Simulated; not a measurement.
## AgBr: computed properties

These are results of an electronic-structure code, DFT PBE, scalar-relativistic, plane waves, PAW, not measurements.

Settings: cutoff 420 eV, Γ-centred mesh 8×8×6 on the computed 4-atom cell, Gaussian smearing of 0.02 eV; no spin polarisation.

The structure is relaxed at this level of theory with its symmetry kept, and needn't be the ground state of this composition.

```
CELL_PARAMETERS angstrom
4.12954 0.00000 0.00000
0.00000 4.12954 0.00000
0.00000 0.00000 5.84217
ATOMIC_POSITIONS crystal
Ag 0.50000 0.00000 0.25008
Ag 0.00000 0.50000 0.74992
Br 0.50000 0.00000 0.75003
Br 0.00000 0.50000 0.24997
```

| Quantity | Value |
| --- | --- |
| Space group | Fm-3m (No. 225) |
| Volume per atom | 168.1 bohr³ |
| Formation energy from the elements' standard states (uncorrected) | -0.317 eV/atom |
| Kohn–Sham band gap | 0.69 eV |
| Orbital (Löwdin) character of the top 1 eV of the valence band | Br 4p 55 %, Ag 4d 42 % |
| Orbital (Löwdin) character of the lowest 1 eV of the conduction band | Ag 5s 65 %, Br 4s 19 %, Br 4p 14 % |
| Bader charge by site (e) | Ag (2 in the cell) 0.48, Br (2 in the cell) -0.48 |

It comes from a database structure that was distorted and then relaxed. Kohn–Sham gaps at this level usually fall short of measured ones. Löwdin shares on free-atom orbitals overweight diffuse shells in the empty bands.

Wall-clock times with 4 atoms in the input, where recorded: PBE single point, 37 s; PBE cell relaxation, 37 s. They ran on one thread of Intel Xeon 6975P-C (Granite Rapids). Launch command: `dft run input.yaml --threads 1 --pin off --max-ram 2560MiB --backend cpu --events-out ev --progress --plain --runs-dir out`. Each time covers all that its run computed. The hosts were shared, so the times are rough. The program was a development build.
